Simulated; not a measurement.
Level of theory: DFT PBE, scalar-relativistic, plane waves, PAW. Several structures of In3O were relaxed, and the powder pattern of one of them was computed from 10° to 70° in 2θ (λ = 1.5406 Å; lines under 1 % are left out).

Cu Kα1 powder pattern (kinematic, no thermal factors).
2θ (°) (relative intensity): 29.37 (43), 32.53 (100), 36.84 (86), 51.03 (33), 55.09 (26), 59.97 (17), 60.92 (6), 63.66 (28), 65.46 (13), 68.13 (13)

Question: Which structure gives it?
A. Space group Cm (No. 8), monoclinic, a = 5.765 Å, b = 3.328 Å, c = 9.714 Å, β = 101.1°. Around In on its first site lie 3 O at 2.23 Å and 1 In at 3.00 Å; around In on its second site lie 1 O at 2.26 Å and 1 In at 3.14 Å; O is surrounded by 4 In at 2.23–2.26 Å; 1 more site not described.
B. Space group Pm-3m (No. 221), cubic, a = 4.437 Å. In has 4 O at 3.14 Å and 8 In at 3.14 Å; around O lie 12 In at 3.14 Å (long contacts).
C. Space group P-3m1 (No. 164), trigonal, a = 3.331 Å, c = 9.117 Å. Around In on a site of symmetry 3m lie 3 O at 2.47 Å, 6 In at 3.33 Å and 6 In at 3.57–3.64 Å; around In on a site of symmetry -3m lie 6 In at 3.33 Å and 6 In at 3.57 Å; around O lie 6 In at 2.47 Å.

Answer: C. Its strongest line, at 2θ = 32.53°, has d = λ/(2 sin θ) = 2.750 Å and is the (1 0 1) reflection of the conventional P-3m1 cell with a = 3.331 Å, c = 9.117 Å. The others have their strongest lines at 31.2° (A); 35.0° (B).

The cells needn't be stable.
